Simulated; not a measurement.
# Ionic part of the dielectric constant of SnO2, mode by mode

All numbers below come from DFT PBE+D3(BJ), scalar-relativistic, plane waves, PAW. Settings: 420 eV plane-wave cutoff, Γ-centred 10×10×6 mesh, fixed occupations. No spin polarisation. Phonons by linear response, acoustic sum rule imposed.

Space group P-3m1 (No. 164), trigonal, a = 3.217 Å, c = 4.593 Å. Around Sn lie 6 O at 2.11 Å; around O lie 3 Sn at 2.11 Å.

The cell was found from a structure generator's guess, not taken from experiment. Spin–orbit coupling is left out, which matters for heavy elements.

The primitive cell has V = 41.15 Å³ and ε∞,yy = 4.622. Each polar mode adds Δε = (4.92064×10⁷/V)·S/ν² along y, with S its oscillator strength in e²/amu, ν in cm⁻¹ and V in Å³.

Q: From these modes, find each Δε and ε0,yy.
```csv
ν (cm⁻¹),S_yy (e²/amu)
386.80,0.8167
```

A:
```csv
ν (cm⁻¹),Δε
386.80,6.53
```

The sum is 6.53, so ε0,yy = 11.15; the run's tensor has 11.15.

Q: Where do the longitudinal modes lie for a wave vector along y?

A: At 600.71 cm⁻¹. The Lyddane–Sachs–Teller product Π(ν_LO/ν_TO)² = 2.41 agrees with ε0/ε∞ = 2.41.

Timing: the PBE+D3(BJ) phonon run behind this needed 8.5 min on one thread of Intel Xeon at 2.5 GHz (Skylake/Cascade Lake), with a peak memory of 1.2 GiB. Command: `dft run input.yaml --threads 1 --pin off --max-ram 2560MiB --backend cpu --events-out ev --progress --plain --runs-dir out`. The host was shared, and the program was a development build.
